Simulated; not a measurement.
NbH2: forces and stress of a distorted cell

System: NbH2 placed on the sites of a small cell holding one bonded unit (a generated, not necessarily known, phase), then sheared and rattled.

Full-potential LAPW; functional PBE; scalar-relativistic, point nuclei. Brillouin zone: 2×2×2 (shift 0.5, 0.5, 0.5 mesh steps), Fermi–Dirac smearing of 0.15 eV; a denser mesh would shift the values. In metals such a mesh can move stress, forces and moments by their own size. The run is spin-unpolarised. The cell's electron count is odd, so a run with spin could end lower.

```xyz
3
Lattice="-2.8587 2.9714 2.8159 2.7601 -2.8421 2.5880 2.7105 2.6940 -2.6866" Properties=species:S:1:pos:R:3 pbc="T T T"
Nb    4.1803    1.0271   -0.4055
H     4.1655    0.6146    1.5326
H     5.5823    0.4630   -1.6688
```

| atom | Fx (eV/Å) | Fy (eV/Å) | Fz (eV/Å) |
| --- | --- | --- | --- |
| Nb1 | 0.611 | -0.254 | 0.540 |
| H2 | 0.158 | 0.106 | -1.431 |
| H3 | -0.770 | 0.148 | 0.891 |

Stress xx yy zz yz xz xy in GPa, positive in compression: -7.05 -5.82 -11.18 -0.45 3.81 1.29.

- All-electron free energy E − TS (its zero hangs on the relativistic scheme and nucleus): -103972.599 eV
- Pressure: -8.02 GPa
- Largest force: 1.444 eV/Å
